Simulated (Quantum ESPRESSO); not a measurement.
# ZnS/Si(110) interfaces: a series in the in-plane cubic lattice constant, part 2 of 10

What law, if any, do the results for ZnS/Si(110) interfaces follow against the in-plane cubic lattice constant?

Quantum ESPRESSO 7.5; plane-wave DFT, PBE, GBRV ultrasoft pseudopotentials.

So far. Step 2 (Variable-cell relaxation, 5.41 Å):  The last row is no step: it is a fresh SCF in the final cell with a new plane-wave basis, +1 meV from the row before.

**3. Ground state, 5.41 Å**

A bulk run at that cell gives the reference energy and levels.

Input file m0.first.bulk.in:

```
&control
  prefix = 'm0.first.bulk'
  outdir = './out'
  pseudo_dir = './pseudo'
  calculation = 'scf'
  tprnfor = .true.
/
&system
  ibrav = 0
  nat = 4
  ntyp = 2
  ecutwfc = 40
  ecutrho = 200
  occupations = 'smearing'
  smearing = 'fd'
  degauss = 0.002
  nbnd = 30
/
&electrons
  conv_thr = 1e-09
  mixing_beta = 0.4
  electron_maxstep = 120
/
ATOMIC_SPECIES
  Zn  65.3800  zn_pbe_v1.uspp.F.UPF
  S   32.0600  s_pbe_v1.4.uspp.F.UPF
CELL_PARAMETERS angstrom
  5.41000000000000 0.00000000000000 0.00000000000000
  0.00000000000000 3.82544768600000 0.00000000000000
  0.00000000000000 0.00000000000000 3.86347623200000
ATOMIC_POSITIONS crystal
  Zn  -0.000846761900 0.000000000000 0.000000000000
  S   0.250846750500 0.500000000000 0.000000000000
  Zn  0.499153302500 0.500000000000 0.500000000000
  S   0.750846708800 0.000000000000 0.500000000000
K_POINTS automatic
  6 8 8 0 0 0
```

Run with:

```
OMP_NUM_THREADS=1 mpirun -n 4 pw.x -nk 4 -in m0.first.bulk.in > m0.first.bulk.out
```

Output:

```text
[banner, memory and clock lines left out]
Program PWSCF v.7.5 starts
[citation notice left out]

[...]
Message from routine setup:
[...]
bravais-lattice index     =            0
     lattice parameter (alat)  =      10.2234  a.u.
     unit-cell volume          =     539.5782 (a.u.)^3
     number of atoms/cell      =            4
     number of atomic types    =            2
     number of electrons       =        52.00
     number of Kohn-Sham states=           30
     kinetic-energy cutoff     =      40.0000  Ry
     charge density cutoff     =     200.0000  Ry
     scf convergence threshold =      1.0E-09
     mixing beta               =       0.4000
     number of iterations used =            8  plain     mixing
     Exchange-correlation=  SLA  PW   PBX  PBC
                           (   1   4   3   4   0   0   0)

[...]
PseudoPot. # 1 for Zn read from file:
     ./pseudo/zn_pbe_v1.uspp.F.UPF
     Pseudo is Ultrasoft, Zval = 20.0
     Generated by new atomic code, or converted to UPF format
     Using radial grid of  943 points,  6 beta functions with:
                l(1) =   0
                l(2) =   0
                l(3) =   1
                l(4) =   1
                l(5) =   2
                l(6) =   2
     Q(r) pseudized with  8 coefficients,  rinner =    1.100   1.100   1.100
                                                       1.100   1.100

     PseudoPot. # 2 for S  read from file:
     ./pseudo/s_pbe_v1.4.uspp.F.UPF
     Pseudo is Ultrasoft + core correction, Zval =  6.0
     Generated by new atomic code, or converted to UPF format
     Using radial grid of  907 points,  6 beta functions with:
                l(1) =   0
                l(2) =   0
                l(3) =   1
                l(4) =   1
                l(5) =   2
                l(6) =   2
     Q(r) pseudized with  8 coefficients,  rinner =    1.300   1.300   1.300
                                                       1.300   1.300

     atomic species   valence    mass     pseudopotential
     Zn               20.00    65.38000     Zn( 1.00)
     S                 6.00    32.06000     S ( 1.00)

      4 Sym. Ops. (no inversion) found

[...]
number of k points=   100  Fermi-Dirac smearing, width (Ry)=  0.0020

     Number of k-points >= 100: set verbosity='high' to print them.

     Dense  grid:    25787 G-vectors     FFT dimensions: (  48,  36,  36)

     Smooth grid:    18473 G-vectors     FFT dimensions: (  45,  30,  30)

     Initial potential from superposition of free atoms

     starting charge      51.9996, renormalised to      52.0000
     Starting wfcs are   34 randomized atomic wfcs

     per-process dynamical memory:    52.4 Mb

     Self-consistent Calculation

     iteration #  1     ecut=    40.00 Ry     beta= 0.40
     Davidson diagonalization with overlap
     ethr =  1.00E-02,  avg # of iterations =  3.9

     Threshold (ethr) on eigenvalues was too large:
     Diagonalizing with lowered threshold

     Davidson diagonalization with overlap
     ethr =  4.00E-04,  avg # of iterations =  2.2

     total energy              =    -971.49821129 Ry
     estimated scf accuracy    <       0.20880448 Ry

     iteration #  2     ecut=    40.00 Ry     beta= 0.40
[...]
total energy              =    -971.53837197 Ry
     estimated scf accuracy    <       0.02323873 Ry

     iteration #  3     ecut=    40.00 Ry     beta= 0.40
[...]
total energy              =    -971.54081587 Ry
     estimated scf accuracy    <       0.00403038 Ry

     iteration #  4     ecut=    40.00 Ry     beta= 0.40
[...]
total energy              =    -971.54094559 Ry
     estimated scf accuracy    <       0.00081348 Ry

     iteration #  5     ecut=    40.00 Ry     beta= 0.40
[...]
total energy              =    -971.54097533 Ry
     estimated scf accuracy    <       0.00006865 Ry

     iteration #  6     ecut=    40.00 Ry     beta= 0.40
[...]
total energy              =    -971.54099691 Ry
     estimated scf accuracy    <       0.00005933 Ry

     iteration #  7     ecut=    40.00 Ry     beta= 0.40
[...]
total energy              =    -971.54101262 Ry
     estimated scf accuracy    <       0.00000108 Ry

     iteration #  8     ecut=    40.00 Ry     beta= 0.40
[...]
total energy              =    -971.54101298 Ry
     estimated scf accuracy    <       0.00000022 Ry

     iteration #  9     ecut=    40.00 Ry     beta= 0.40
[...]
total energy              =    -971.54101303 Ry
     estimated scf accuracy    <          1.2E-09 Ry

     iteration # 10     ecut=    40.00 Ry     beta= 0.40
[...]
total energy              =    -971.54101304 Ry
     estimated scf accuracy    <          4.4E-09 Ry

     iteration # 11     ecut=    40.00 Ry     beta= 0.40
[...]
End of self-consistent calculation

     Number of k-points >= 100: set verbosity='high' to print the bands.

     the Fermi energy is     7.6623 ev

!    total energy              =    -971.54101304 Ry
     estimated scf accuracy    <          2.7E-10 Ry
     smearing contrib. (-TS)   =      -0.00000000 Ry
     internal energy E=F+TS    =    -971.54101304 Ry

     The total energy is F=E-TS. E is the sum of the following terms:
     one-electron contribution =    -912.73432018 Ry
     hartree contribution      =     469.87973016 Ry
     xc contribution           =    -101.38179702 Ry
     ewald contribution        =    -427.30462600 Ry

     convergence has been achieved in  11 iterations

     Forces acting on atoms (cartesian axes, Ry/au):

     atom    1 type  1   force =    -0.00005152    0.00000000    0.00000000
     atom    2 type  2   force =     0.00005168    0.00000000    0.00000000
     atom    3 type  1   force =    -0.00005191    0.00000000    0.00000000
     atom    4 type  2   force =     0.00005175    0.00000000    0.00000000

     Total force =     0.000103     Total SCF correction =     0.000003

[...]
```

Elapsed: 37 s, on 4 MPI ranks of Arm Neoverse V1, shared host; peak memory 0.41 GiB.

Read from the output:

- free energy: -13218.4889 eV
- Fermi energy: 7.662 eV
- valence top, on the run's zero: 6.586 eV
- conduction bottom, on the run's zero: 8.612 eV
- gap by band count: 2.026 eV

**4. Electrostatic potential, 5.41 Å**

plot_num = 11 writes the bare and Hartree potential, from which vacuum levels or, in a crystal, the mean potential are read.

Input file m0.first.bulk.pot.in:

```
&inputpp
  prefix = 'm0.first.bulk'
  outdir = './out'
  filplot = 'm0.first.bulk.pot.dat'
  plot_num = 11
/
```

Run with:

```
OMP_NUM_THREADS=1 mpirun -n 4 pp.x -in m0.first.bulk.pot.in > m0.first.bulk.pot.out
```

Output:

```text
[banner, memory and clock lines left out]
Program POST-PROC v.7.5 starts

          URL

     ./out/m0.first.bulk.save/

     IMPORTANT: XC functional enforced from input :
     Exchange-correlation= PBE
                           (   1   4   3   4   0   0   0)
     Any further DFT definition will be discarded
     Please, verify this is what you really want

     Calling punch_plot, plot_num =  11
     Writing data to file  m0.first.bulk.pot.dat
     Message from routine chdens:
     namelist plot not found or invalid, exiting
```

Wall time 0.87 s (4 MPI ranks); peak memory 0.09 GiB; 3.2 s of CPU time.

Electrostatic potential energy of an electron; zero at the highest filled level of the SCF mesh. Potential energy, planar mean against z:

```tsv
z (Å)	potential energy, planar mean (eV)
0.00	-8.01
0.11	-7.71
0.21	-6.84
0.43	-3.85
0.54	-2.07
0.64	-0.476
0.75	0.688
0.86	1.36
1.07	1.36
1.18	0.688
1.29	-0.476
1.40	-2.07
1.50	-3.85
1.72	-6.84
1.82	-7.71
1.93	-8.01
2.04	-7.71
2.25	-5.51
2.36	-3.85
2.47	-2.07
2.58	-0.476
2.68	0.688
2.90	1.57
3.00	1.36
3.11	0.688
3.22	-0.476
3.33	-2.07
3.54	-5.51
3.65	-6.84
3.76	-7.71
```

[end of part 2 of 10]

[Logs are printed without paths, hosts, clocks, repeated set-up lines and the standing remarks that a program may print on its own settings, such as how far it seeks lower states.]

[Hosts, paths, dates, database ids (printed as entryN), source tags and the programs' standing remarks are cut or masked in the printed files.]

[Maps of the electrostatic potential energy from the unnamed code leave out the sawtooth potential of an applied field or a dipole correction, so their vacuum need not be flat; planar profiles and work functions include it.]
